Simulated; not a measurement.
Runs of the program on CuO. It takes space group P4_2/mmc (No. 131, tetragonal). The conventional cell has a = 3.422 Å, b = 3.422 Å, c = 4.260 Å, α = 90.00°, β = 90.00°, γ = 90.00°. Around Cu (site symmetry mmm) lie 4 O at 2.02 Å. O (site symmetry -4m2) has 4 Cu at 2.02 Å and 2 O at 2.13 Å as nearest neighbours. Measurements of this composition are mostly on another form, of space group No. 15.

```csv
task,level,U,cell,hubbard projectors,double counting,points for each segment of the path,gap on the mesh (eV),pressure (GPa)
density of states,PBEsol,-,as given,-,-,-,none,-9.0
relaxation of cell and atoms,LDA+U,Cu d U = 5.3 eV,relaxed,ortho-atomic (the default),fll (the default),-,none,0.0
band structure,LDA,-,as given,-,-,14,none,(a)
band structure,BLYP,-,as given,-,-,14,none,2.2
```

Alike in all rows: potentials or basis built-in PAW; no spin polarisation; k mesh 8 × 8 × 6; cutoff (eV) 420; smearing fermi-dirac 0.05 eV.

Q: Estimate the missing entries.

A: (a) -14.0.

Caveats: the run has no spin polarisation; the PAW data sets come from PBE, with cores solved anew for the run's functional, which leaves a small shift of forces and pressure; semilocal functionals often make such compounds metallic where correlation or magnetic order opens a gap, which also shifts bond lengths (some runs); the electronic state changed during the relaxation (some runs); the plane-wave basis is chosen anew once the cell has moved, so the energies of steps on either side of that aren't comparable (some runs); U without spin polarisation on a metal has little footing (some runs).

A gap of «none» marks a metal or a gap under the smearing width.

Runs at the PBE level aren't shown here.

Time and hardware: 4 timed runs behind this (inputs of 4 atoms) took 6.1 to 48 s of wall time each, on 2 threads of Arm Neoverse V1. Among them: BLYP band structure, 7 s; LDA band structure, 7.7 s; LDA+U cell relaxation, 48 s. Launch command: `dft run input.yaml --threads 2 --pin off --max-ram 5632MiB --backend cpu --events-out ev --progress --plain --runs-dir out`. This isn't a like-for-like benchmark. The hosts were shared with other jobs. The program was a development build.
